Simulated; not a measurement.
**What a trial cell of NaP3 relaxes into**

Level of theory: DFT PBE, scalar-relativistic, plane waves, PAW. Cutoff 420 eV, Γ-centred k mesh, Gaussian smearing, no spin polarisation in the final step.

The start puts NaP3 on the AlF3 structure type (R-3c, No. 167), with Na in place of Al, P in place of F, at a guessed volume.

```
CELL_PARAMETERS angstrom
3.00582 1.73541 5.05845
-3.00582 1.73541 5.05845
0.00000 -3.47082 5.05845
ATOMIC_POSITIONS crystal
Na 0.50000 0.50000 0.50000
Na 0.00000 0.00000 0.00000
P 0.17750 0.32250 0.75000
P 0.75000 0.17750 0.32250
P 0.32250 0.75000 0.17750
P 0.82250 0.67750 0.25000
P 0.25000 0.82250 0.67750
P 0.67750 0.25000 0.82250
```

Steps on the 6×6×6 mesh (8 atoms). 12 of 27 steps are shown, and the free energy counts from the last. Trial steps that were taken back and renewals of the plane-wave basis can be among the rows.

```tsv
step	ΔF (meV/atom)	V (Å³/atom)	P (GPa)	largest force component (eV/Å)
1	2096.5	19.79	19.87	0.759
3	1736.4	25.55	2.57	0.224
6	1355.4	25.16	-4.08	0.856
8	965.1	22.75	-5.95	0.901
10	643.8	19.69	-4.72	0.725
13	249.6	16.37	3.11	1.199
15	272.2	18.08	18.86	5.476
18	20.6	21.50	-0.48	0.064
20	10.5	21.50	0.54	0.067
22	9.4	22.23	-0.01	0.010
25	4.6	23.50	0.05	0.046
27	0.0	23.80	0.21	0.037
```

Steps on the 6×6×6 mesh (8 atoms). 7 of 11 steps are shown, and the free energy counts from the last.

```
step  ΔF (meV/atom) V (Å³/atom) P (GPa) largest force component (eV/Å)
   1            3.0        23.80     0.21                           0.037
   2            2.4        24.02     0.00                           0.005
   3            1.3        24.55    -0.36                           0.048
   4            0.8        24.68    -0.35                           0.046
   5            0.5        24.41    -0.11                           0.048
   8            0.1        24.41     0.03                           0.000
  11            0.0        24.53     0.00                           0.000
```

A final relaxation ran on a 6×6×6 mesh. The relaxed crystal, R-3c (No. 167):

```
Na P
1.0
     3.10537    1.79289    5.87448
    -3.10537    1.79289    5.87448
     0.00000   -3.58578    5.87448
Na P
2 6
Direct
  0.50000 0.50000 0.50000
  0.00000 0.00000 0.00000
  0.95022 0.54978 0.75000
  0.75000 0.95022 0.54978
  0.54978 0.75000 0.95022
  0.04978 0.45022 0.25000
  0.25000 0.04978 0.45022
  0.45022 0.25000 0.04978
```

| Property | Result |
| --- | --- |
| Volume per atom | 24.53 Å³ |
| Density | 1.96 g/cm³ |
| Energy over the elements | 0.13 eV/atom |
| Gap on the 6×6×6 mesh | 0 eV (a metal) |

Energies over the elements count from the elements' standard structures at the same level, with no empirical corrections.

The final run used a 6×6×6 mesh on its 8-atom cell and 0.10 eV smearing. For metals, differences of a few meV/atom aren't resolved.

Symmetry constrained the relaxation, so the result can be a saddle point.

Cost: 3 runs of about 3.5 core-minutes in all, on Intel Xeon 6975P-C (Granite Rapids) (shared hosts).